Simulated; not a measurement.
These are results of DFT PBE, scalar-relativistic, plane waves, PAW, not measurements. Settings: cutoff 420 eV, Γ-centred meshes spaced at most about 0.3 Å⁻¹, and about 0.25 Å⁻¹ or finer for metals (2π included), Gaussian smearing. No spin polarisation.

Temperature and zero-point effects are left out.

Question: Which of these relaxed structures of MgCd3O4 is the lowest in energy?
A.

```cif
data_structure
_symmetry_space_group_name_H-M 'Pmmm'
_symmetry_Int_Tables_number 47
_cell_length_a 3.2759
_cell_length_b 4.6667
_cell_length_c 6.6427
_cell_angle_alpha 90.000
_cell_angle_beta 90.000
_cell_angle_gamma 90.000
_cell_volume 101.55
loop_
_atom_site_label
_atom_site_type_symbol
_atom_site_symmetry_multiplicity
_atom_site_Wyckoff_symbol
_atom_site_fract_x
_atom_site_fract_y
_atom_site_fract_z
_atom_site_occupancy
Mg1 Mg 1 a 0.00000 0.00000 0.00000 1
Cd1 Cd 2 t 0.50000 0.50000 0.24445 1
Cd2 Cd 1 c 0.00000 0.00000 0.50000 1
O1 O 1 e 0.00000 0.50000 0.00000 1
O2 O 2 s 0.50000 0.00000 0.22372 1
O3 O 1 g 0.00000 0.50000 0.50000 1
```

B.

```cif
data_structure
_symmetry_space_group_name_H-M 'Pm-3m'
_symmetry_Int_Tables_number 221
_cell_length_a 4.6800
_cell_length_b 4.6800
_cell_length_c 4.6800
_cell_angle_alpha 90.000
_cell_angle_beta 90.000
_cell_angle_gamma 90.000
_cell_volume 102.51
loop_
_atom_site_label
_atom_site_type_symbol
_atom_site_symmetry_multiplicity
_atom_site_Wyckoff_symbol
_atom_site_fract_x
_atom_site_fract_y
_atom_site_fract_z
_atom_site_occupancy
Mg1 Mg 1 b 0.50000 0.50000 0.50000 1
Cd1 Cd 3 d 0.50000 0.00000 0.00000 1
O1 O 3 c 0.00000 0.50000 0.50000 1
O2 O 1 a 0.00000 0.00000 0.00000 1
```

Answer: A. The other, B, lies 28 meV/atom higher. Forms: A Pmmm; B Pm-3m. Counting O atoms around Cd and Mg (those within 1.25 times the shortest such distance or 1.15 times the sum of covalent radii): A has Mg 6, Cd 6; B has Mg 6, Cd 6. Both come from invented guesses. Shaken at random and relaxed again, A came back.

For metals, differences of a few meV/atom aren't resolved. Cells without such a test can be saddle points. Some candidate types were left out of the draw beforehand, so a known form may be missing.
